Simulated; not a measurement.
Input of a run:

The input input.yaml:

```yaml
crystal:
  lattice:
    - [4.49025951, 0.0, 0.0]
    - [-2.24512975, 3.8886788, 0.0]
    - [0.0, 0.0, 2.7588116]
  atoms:
    - { symbol: Mg, position: [0.0, 0.0, 0.0] }
    - { symbol: Se, position: [0.66666667, 0.33333333, 0.5] }
hamiltonian:
  xc: pbesol
  pseudopotentials: { kind: paw_fr }
magnetization:
  noncollinear: true
  spin_orbit: true
kpoints:
  mp_grid: { grid: [5, 5, 7] }
  band_path:
    path:
      - [[0.0, 0.0, 0.0], [0.5, 0.0, 0.0], [0.3333333333, 0.3333333333, 0.0], [0.0, 0.0, 0.0], [0.0, 0.0, 0.5], [0.5, 0.0, 0.5], [0.3333333333, 0.3333333333, 0.5], [0.0, 0.0, 0.5]]
      - [[0.5, 0.0, 0.5], [0.5, 0.0, 0.0]]
      - [[0.3333333333, 0.3333333333, 0.0], [0.3333333333, 0.3333333333, 0.5]]
    npoints: 14
scf:
  occupations: { method: fermi_dirac, width: 0.05 }
  n_extra_bands: 6
output:
  forces: true
  stress: true
  eigenvalues: true
  fatbands: true
```

Potentials or basis: built-in PAW.

Command:

```bash
$ dft run input.yaml --threads 2 --pin off --max-ram 5632MiB --backend cpu --events-out ev --progress --plain --runs-dir out
```

Question: Estimate the band gap on the k mesh.

Answer: None (metal or under the smearing width).

Question: Estimate the pressure.

Answer: 2.2 GPa.

Stress tensor (GPa, compression positive):
```
-6.62  0.00  0.00
 0.00 -6.62  0.00
 0.00  0.00 19.90
```

Caveat: the PAW data sets come from PBE, with cores solved anew for the run's functional, which leaves a small shift of forces and pressure.

Run time: the PBEsol band structure with spin-orbit coupling behind this (2 atoms in its input) took 17 s (wall time) on 2 threads of Arm Neoverse V2, with a peak memory of 0.47 GiB. The host was shared, and the program was a development build.
